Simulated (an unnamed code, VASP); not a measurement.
GeSe in VASP and in the unnamed code

```
CELL_PARAMETERS angstrom
0.00000 2.78056 2.78056
2.78056 0.00000 2.78056
2.78056 2.78056 0.00000
ATOMIC_POSITIONS crystal
Ge 0.00000 0.00000 0.00000
Se 0.50000 0.50000 0.50000
```

Alike in both runs: task single point; functional PBEsol; k mesh 6 × 6 × 6; occupations gaussian, width 0.01 eV; no spin polarisation.

|  | VASP | unnamed code |
| --- | --- | --- |
| version | VASP 6.6.1 | unnamed code |
| potentials or method | VASP PAW PBE potentials, release 64 (Ge_d, Se) | scalar-relativistic, plane waves, PAW |
| plane-wave cutoff (eV) | 520 | 420 |
| valence electrons in the cell | 20 | 30 |

VASP gave:

```
gap on the k mesh at the Fermi level (eV) : 0.30
least direct gap on the mesh (eV)         : 0.30
pressure (GPa)                            : -0.1
```

Question: What did the unnamed code give for the same quantities?

Answer: gap on the k mesh at the Fermi level (eV): 0.30; least direct gap on the mesh (eV): 0.30; pressure (GPa): -0.2.

The two sets of potentials don't hold the same shells in valence.

Caveats: the PAW data sets were made with another functional, which shifts forces and pressure a little (VASP). A k mesh can miss the band edges.
